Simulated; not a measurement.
The calculation used DFT PBE, scalar-relativistic, plane waves, PAW. All cells share a 420 eV cutoff and Γ-centred k meshes spaced about 0.3 Å⁻¹ or finer (0.25 for metals, 2π included). No spin polarisation.

Temperature and zero-point effects are left out.

Two forms of MgCd₂Te₃ were relaxed alike.

A.

Space group P3m1 (No. 156). a = 4.659 Å, b = 4.659 Å, c = 11.373 Å, α = 90.00°, β = 90.00°, γ = 120.00°
| atom | site | symmetry | x | y | z |
| --- | --- | --- | --- | --- | --- |
| Mg | 1a | 3m. | 0.0000 | 0.0000 | 0.2516 |
| Cd | 1c | 3m. | 0.6667 | 0.3333 | 0.9180 |
| Cd | 1b | 3m. | 0.3333 | 0.6667 | 0.5813 |
| Te | 1a | 3m. | 0.0000 | 0.0000 | 0.0035 |
| Te | 1b | 3m. | 0.3333 | 0.6667 | 0.3291 |
| Te | 1c | 3m. | 0.6667 | 0.3333 | 0.6666 |

B.

Space group Cmmm (No. 65). a = 6.196 Å, b = 13.266 Å, c = 4.588 Å, α = 90.00°, β = 90.00°, γ = 90.00°
| atom | site | symmetry | x | y | z |
| --- | --- | --- | --- | --- | --- |
| Mg | 2a | mmm | 0.0000 | 0.0000 | 0.0000 |
| Cd | 4j | m2m | 0.0000 | 0.3552 | 0.5000 |
| Te | 4j | m2m | 0.0000 | 0.1409 | 0.5000 |
| Te | 2b | mmm | 0.5000 | 0.0000 | 0.0000 |

Task: Which would you expect to be lower, and how large is the difference?

Result: A is lower, by 152 meV/atom. A has Mg and Cd ordered on zinc blende sites, space group P3m1 (No. 156), 35.6 Å³/atom and a gap of 1.00 eV on its mesh; B has space group Cmmm (No. 65), 31.4 Å³/atom and no gap. Counting Te atoms around Cd and Mg (those within 1.25 times the shortest such distance or 1.15 times the sum of covalent radii), A has Mg 4, Cd 4 and B has Mg 6, Cd 5. The lower one is the more open, so pressure narrows the difference. Both come from trial cells of a structure search.

Spin–orbit coupling, which can matter for Te, is left out. Kohn–Sham gaps at this level usually fall short of measured ones. The missing spin–orbit coupling can work the other way here. With atoms moved at random, A came back. B had no clear such test and can be a saddle point.

Cost: of two of the runs behind this (PBE cell relaxation; inputs of 6 atoms), the shorter needed 76 s of wall time and the longer 3.5 min, on one thread of Intel Xeon 6975P-C (Granite Rapids). Launch command: `dft run input.yaml --threads 1 --pin off --max-ram 2560MiB --backend cpu --events-out ev --progress --plain --runs-dir out`. The hosts were shared with other jobs. The program was a development build.
